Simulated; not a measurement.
The numbers come from plane-wave PAW DFT: PBE, collinear spin, 420 eV, 5×5×8 Γ-centred k points, fermi-dirac occupations (width 0.0778 eV). Nothing was relaxed.

Computed maps in the lattice plane spanned by a (left to right, 4.67 Å, 14 points from zero) and b (bottom to top, 4.67 Å, 14 points from zero), 90° apart, at height 0.000 along c. The fields are smooth PAW ones with compensation charges, not the true ones near nuclei.

Valence density. Digits on a logarithmic scale: 0 up to 0.03 e/Å³, each further digit a factor of 1.6, 9 from 1.3 e/Å³ up:
```
99952001244599
99642113578769
55421125899975
32211136999984
10111136999974
00123335799852
01356654566531
02589975333210
14799996311110
34899996311122
55799985211245
99678753112469
99954421002599
99953100013599
```

Spin density. Ten even steps from '0' (0.00 e/Å³) to '9' (3.40 e/Å³):
```
31000000000001
00000000000000
00000000000000
00000000001000
00000000000000
00000000000000
00000000000000
00000000000000
00000000000000
00001000000000
00000000000000
00000000000000
31000000000001
93000000000003
```

Question: The cell is CuF2. Which atoms lie within 0.2 Å of this plane, and where (fractions of a and b)?

Answer: Cu at (0.00, 0.00), F at (0.30, 0.30), F at (0.70, 0.70). The whole cell:
```xyz
6
Lattice="4.6746 0.0000 0.0000 0.0000 4.6746 0.0000 0.0000 0.0000 3.0729" Properties=species:S:1:pos:R:3 pbc="T T T"
Cu    0.0000    0.0000    0.0000
Cu    2.3373    2.3373    1.5364
F     1.4211    1.4211    0.0000
F     3.2535    3.2535    0.0000
F     3.7584    0.9162    1.5364
F     0.9162    3.7584    1.5364
```

Magnetic state (reached from a saved solution, and it need not be the lowest): Cu1 up, Cu2 up.

Origin: a known structure type with other elements, at an estimated volume, so it need not be a known compound.

Timing: the run behind this (6 atoms in its input) took 70 s on one thread (processor not recorded). The program was a development build.
